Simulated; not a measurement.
All numbers below come from DFT PBE, scalar-relativistic, plane waves, PAW. All cells share a 420 eV cutoff and Γ-centred k meshes spaced at most about 0.3 Å⁻¹ (about 0.25 or finer for metals, 2π included). No spin polarisation.

Temperature and zero-point effects are left out.

Compare these two cells of LaAl2N3, each relaxed at this level.

A.

```yaml
crystal:
  lattice:
    - [5.36629, 0.00000, 0.00000]
    - [-2.68314, 4.64734, 0.00000]
    - [0.00000, 0.00000, 2.76836]
  atoms:
    - { symbol: La, position: [0.00000, 0.00000, 0.50000] }
    - { symbol: Al, position: [0.66667, 0.33333, 0.50000] }
    - { symbol: Al, position: [0.33333, 0.66667, 0.50000] }
    - { symbol: N, position: [0.50000, 0.50000, 0.00000] }
    - { symbol: N, position: [0.50000, 0.00000, 0.00000] }
    - { symbol: N, position: [0.00000, 0.50000, 0.00000] }
```

B.

```yaml
crystal:
  lattice:
    - [3.72861, 0.00000, 0.00000]
    - [0.00000, 3.72861, 0.00000]
    - [0.00000, 0.00000, 7.77802]
  atoms:
    - { symbol: La, position: [0.50000, 0.50000, 0.34707] }
    - { symbol: Al, position: [0.50000, 0.50000, 0.72444] }
    - { symbol: Al, position: [0.00000, 0.00000, 0.60311] }
    - { symbol: N, position: [0.50000, 0.00000, 0.66963] }
    - { symbol: N, position: [0.00000, 0.50000, 0.66963] }
    - { symbol: N, position: [0.00000, 0.00000, 0.34478] }
```

Problem. Which is lower in energy, and by how much?

Solution. B is lower, by 0.45 eV/atom. A has space group P6/mmm (No. 191), 11.5 Å³/atom and no gap on its mesh; B has space group P4mm (No. 99), 18.0 Å³/atom and no gap. Counting N atoms around Al and La (those within 1.25 times the shortest such distance or 1.15 times the sum of covalent radii; a plus sign parts nearer from farther groups; a slash parts the counts of unlike sites), A has La 12, Al 6 and B has La 4+4, Al 4/5. Both come from invented guesses. The lowest form computed isn't among them: it has La and Al ordered on rock salt sites, space group P-3m1 (No. 164), 11.4 Å³/atom and lies 19 meV/atom below the best shown.

No dispersion correction is applied, so the spacing and binding between layers, chains or molecules are poorly described (P4mm), and this can change margins and order among such cells. Cells relaxed within their symmetry can be saddle points. Some types were kept out of the candidates beforehand, so the set may lack a known form.
